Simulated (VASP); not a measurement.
BP:

```xyz
4
Lattice="3.1568 0.0000 0.0000 0.0000 3.1568 0.0000 0.0000 0.0000 7.0026" Properties=species:S:1:pos:R:3 pbc="T T T"
B     0.0000    0.0000    0.0000
B     1.5784    1.5784    0.0000
P     1.5784    0.0000    5.7034
P     0.0000    1.5784    1.2992
```

The cell was built by a generator and needn't be a form met in nature.

```yaml
Program: VASP 6.6.1
Task: single point
Functional: PBE
Potentials_or_basis: VASP PAW PBE potentials, release 64 (B, P)
Cutoff: 520 eV
k_mesh: 8 × 8 × 4
Occupations: fermi-dirac, width 0.05 eV
Spin: no spin polarisation
```

On this cell: pressure -0.2 GPa; largest force 0.106 eV/Å; band gap on the k mesh none (metal or under the smearing width).

The same run follows on a disturbed copy (atoms moved at random, drawn with an rms of 0.05 Å):

```
B P
1.0
     3.15680    0.00000    0.00000
     0.00000    3.15680    0.00000
     0.00000    0.00000    7.00257
B P
2 2
Direct
  0.00282 0.99931 0.00323
  0.50172 0.49617 0.99402
  0.51552 0.00487 0.81578
  0.99110 0.47893 0.18239
```

Task: What does the disturbed cell give?

Result: The energy (extrapolated to zero smearing) moves by +5.3 meV/atom; pressure 1.1 GPa; largest force 0.852 eV/Å; band gap on the k mesh none (metal or under the smearing width).

Forces on the atoms (eV/Å):
```
B    0.412 -0.677 -0.313
B   -0.388  0.458  0.382
P    0.014 -0.118 -0.369
P   -0.039  0.337  0.300
```

Stress tensor (GPa, compression positive):
```
-0.07 -0.09 -0.10
-0.09  1.53  1.26
-0.10  1.26  1.88
```

Caveats: this functional lacks dispersion, which binds the layers, so the pressure and a relaxed spacing across them are unreliable (some runs).

Of two timed runs behind this (PBE single point; inputs of 4 atoms), the shorter took 55 s of wall time and the longer 2.5 min, on one MPI rank of AMD EPYC 7R43 (Zen 3). Launch command: `mpirun -np 1 vasp_std > vasp.out`. The hosts were shared with other jobs, which can slow a run.
